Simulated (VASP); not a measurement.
# CNH₃: self-consistent run

CNH₃, molecule in box, 5 atoms in the cell. RevPBE; PAW potentials C, N, H (PBE set).

The cell is changed on purpose: last atom moved by 0.04 Å along z.

What the run is for: forces.

## Input

INCAR:
```
SYSTEM = H3CN
GGA      = RE             ! functional
ISMEAR   = 0              ! smearing method
SIGMA    = 0.03           ! smearing width, eV
LWAVE    = .FALSE.        ! write WAVECAR
LCHARG   = .FALSE.        ! write CHGCAR
ISIF     = 0              ! what is computed and relaxed
PREC     = Accurate       ! precision mode
LASPH    = .TRUE.         ! aspherical terms in the spheres
LREAL    = .FALSE.        ! projectors in reciprocal space
ALGO     = Normal         ! electronic algorithm
EDIFF    = 1E-8           ! SCF threshold, eV
NELM     = 120            ! most SCF steps
GGA_COMPAT= .FALSE.      
ENCUT    = 720            ! plane-wave cutoff, eV
EFERMI   = MIDGAP       
NELMDL   = -8           
NBANDS   = 32             ! bands
```

KPOINTS:
```
k-points
0
Gamma
  1 1 1
```

POSCAR:
```
H3CN
1.0
   11.0000000000      0.0000000000      0.0000000000
    0.0000000000     12.0000000000      0.0000000000
    0.0000000000      0.0000000000     10.0000000000
C N H
1 1 3
Direct
    0.5190272700      0.4640041700      0.5013600000
    0.5790636400      0.5507375000      0.4749700000
    0.4233000000      0.4628291700      0.5318300000
    0.5640000000      0.3831375000      0.4939400000
    0.5266545500      0.6203625000      0.4897000000
```

Commands:
```
cat potpaw_PBE.64/C/POTCAR potpaw_PBE.64/N/POTCAR potpaw_PBE.64/H/POTCAR > POTCAR
mpirun -np 1 vasp_gam > vasp.out
```

## Result

- Gap on the mesh (eV): 4.604
- Fermi level (eV): -3.837

Levels at the zone centre (eV from the valence top there):

| 1 | 2 | 3 |
|---|---|---|
| -2.052 | 0.000 | 4.604 |

The largest force is 1.166 eV/A.

VASP 6.6.1 took 320 s on 1 core (Intel Xeon Platinum 8259CL @ 2.50GHz (Skylake/Cascade Lake)), a shared host.
